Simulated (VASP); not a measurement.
HgSe:

```
Hg Se
1.0
     4.27283    0.00000    0.00000
    -2.13641    3.70038    0.00000
     0.00000    0.00000    9.79874
Hg Se
3 3
Direct
  0.33330 0.00000 0.33333
  0.00000 0.33330 0.66667
  0.66670 0.66670 0.00000
  0.21000 0.00000 0.83333
  0.00000 0.21000 0.16667
  0.79000 0.79000 0.50000
```

The cell was built by a generator and needn't be a form met in nature.

- Program: VASP 6.6.1
- Task: relaxation of cell and atoms
- Functional: rev-vdW-DF2
- Potentials or basis: VASP PAW PBE potentials, release 64 (Hg, Se)
- Cutoff: 600 eV
- k mesh: 9 × 9 × 3
- Occupations: gaussian, width 0.03 eV
- Spin: no spin polarisation

At the start: pressure 1.1 GPa; volume 25.82 Å³/atom.

Question: Where does the relaxation end?

Answer: Over 20 steps the energy falls by 119.6 meV/atom and the volume is 23.98 Å³/atom (-7.1 %); space group P3_121 (No. 152, to 0.05 Å).

Step by step:
| step | energy change (eV) | largest force (eV/Å) | pressure (GPa) | volume (Å³) |
| --- | --- | --- | --- | --- |
| 1 | 0.0000 | 1.2492 | 1.06 | 154.93 |
| 2 | -0.3558 | 0.5446 | -2.19 | 158.72 |
| 3 | -0.4116 | 0.1911 | -3.90 | 161.61 |
| 4 | -0.6491 | 0.1364 | -0.99 | 149.20 |
| 5 | -0.6574 | 0.1250 | -0.18 | 146.79 |
| 6 | -0.6573 | 0.1234 | -0.07 | 146.50 |
| 7 | -0.6642 | 0.1272 | 0.04 | 146.19 |
| 8 | -0.6773 | 0.1375 | 0.36 | 145.21 |
| 9 | -0.6704 | 0.1501 | 1.09 | 143.14 |
| 10 | -0.6800 | 0.1433 | 0.62 | 144.45 |
| 11 | -0.6845 | 0.1248 | 0.32 | 145.04 |
| 12 | -0.6886 | 0.0852 | -0.35 | 146.34 |
| 13 | -0.6928 | 0.0802 | -0.31 | 146.11 |
| 14 | -0.7033 | 0.0660 | -0.19 | 145.42 |
| 15 | -0.7156 | 0.0386 | 0.10 | 144.04 |
| 16 | -0.7170 | 0.0251 | 0.28 | 143.35 |
| 17 | -0.7166 | 0.0073 | -0.39 | 144.71 |
| 18 | -0.7177 | 0.0106 | -0.03 | 143.95 |
| 19 | -0.7177 | 0.0109 | -0.02 | 143.94 |
| 20 | -0.7178 | 0.0074 | -0.01 | 143.90 |

Final structure:
```cif
data_structure
_symmetry_space_group_name_H-M 'P 1'
_symmetry_Int_Tables_number 1
_cell_length_a 4.0755
_cell_length_b 4.0755
_cell_length_c 10.0044
_cell_angle_alpha 90.000
_cell_angle_beta 90.000
_cell_angle_gamma 120.000
_cell_volume 143.90
loop_
_atom_site_label
_atom_site_type_symbol
_atom_site_fract_x
_atom_site_fract_y
_atom_site_fract_z
_atom_site_occupancy
Hg1 Hg 0.34709 0.00000 0.33333 1
Hg2 Hg 0.00000 0.34709 0.66667 1
Hg3 Hg 0.65291 0.65291 0.00000 1
Se1 Se 0.29339 0.00000 0.83333 1
Se2 Se 0.00000 0.29339 0.16667 1
Se3 Se 0.70661 0.70661 0.50000 1
```

Caveat: the PAW data sets were made with another functional, which shifts forces and pressure a little.

Time and hardware: the rev-vdW-DF2 cell relaxation behind this (6 atoms in its input) took 43 min on 2 MPI ranks of Intel Xeon Platinum 8488C (Sapphire Rapids). Launch command: `mpirun -np 2 vasp_std > vasp.out`. The host was shared, so the time is rough.
